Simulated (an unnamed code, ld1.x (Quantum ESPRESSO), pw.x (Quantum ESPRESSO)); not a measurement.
Equation-of-state test of one PAW potential (Cs (Z = 55))

caesium (Cs), PAW, made with ld1.x (Quantum ESPRESSO) 7.5 (PBEsol, scalar-relativistic). Core [Kr] 4d10, reference 5s2 5p6 5d0 6s1 6p0. Waves: 5s (bound): rcut 2.65, rcutus 3.65 bohr; 6s (bound): rcut 2.65, rcutus 3.65 bohr; 5p (bound): rcut 3.05, rcutus 3.30 bohr; 6p (bound, empty): rcut 3.05, rcutus 3.30 bohr; 5d (bound, empty): rcut 3.60, rcutus 4.45 bohr; 5d channel at 0.45 Ry: rcut 3.60, rcutus 4.45 bohr. Local part: all-electron potential smoothed inside 2.75 bohr (lloc = -1). Core correction: Bessel-smoothed model core inside 3.00 bohr. Augmentation charge: PSQ, inside the norm-conserving radii.

Atomic tests: configuration tests: test run stopped at test 6 of 7 (negative rho); lowest eigenvalue of the overlap operator: -0.30 (p channel); it is negative, so in a basis up to 400 Ry S is not positive definite; density cutoff estimated by the generator: 46 Ry.

Crystal test: fcc Cs in pw.x 7.5, no spin, 8³ k-points, Fermi–Dirac smearing 0.01 Ry, cutoffs 40/320 Ry. The lattice is a test structure that the element need not adopt, and mesh and smearing are coarse.

pw.x input:

```
&control
  calculation='scf', prefix='x', pseudo_dir='./', outdir='./tmp', tstress=.true., disk_io='low'
/
&system
  ibrav=0, nat=1, ntyp=1, ecutwfc=40, ecutrho=320, nbnd=12,
  occupations='smearing', smearing='fd', degauss=0.01
/
&electrons
  conv_thr=1e-09, mixing_beta=0.4, electron_maxstep=70
/
ATOMIC_SPECIES
Cs 1.0 Cs.UPF
CELL_PARAMETERS angstrom
  0.00000000 3.79312005 3.79312005
  3.79312005 0.00000000 3.79312005
  3.79312005 3.79312005 0.00000000
ATOMIC_POSITIONS crystal
Cs 0.0000 0.0000 0.0000
K_POINTS automatic
8 8 8 0 0 0
```

```bash
pw.x < Cs.scf.in > Cs.scf.out
```

Question: How does the run end?

Answer: Failed (cdiaghg: S matrix not positive definite). The atomic test gives a lowest overlap eigenvalue of -0.30 in the p channel. The ghost test of this file was not conclusive. Its overlap operator is not positive definite. Atomic configuration tests: test run stopped at test 6 of 7 (negative rho). The log shows:

```
Message from routine setup:
     using ibrav=0 with symmetry is DISCOURAGED, use correct ibrav instead
     lattice parameter (alat)  =      10.1370  a.u.
     unit-cell volume          =     736.5740 (a.u.)^3
     number of electrons       =         9.00
     number of Kohn-Sham states=           12
     kinetic-energy cutoff     =      40.0000  Ry
     charge density cutoff     =     320.0000  Ry
     scf convergence threshold =      1.0E-09
     Exchange-correlation= SLA  PW   PSX  PSC
     number of k points=    29  Fermi-Dirac smearing, width (Ry)=  0.0100
     iteration #  1     ecut=    40.00 Ry     beta= 0.40
     Error in routine cdiaghg (47):
     S matrix not positive definite
```
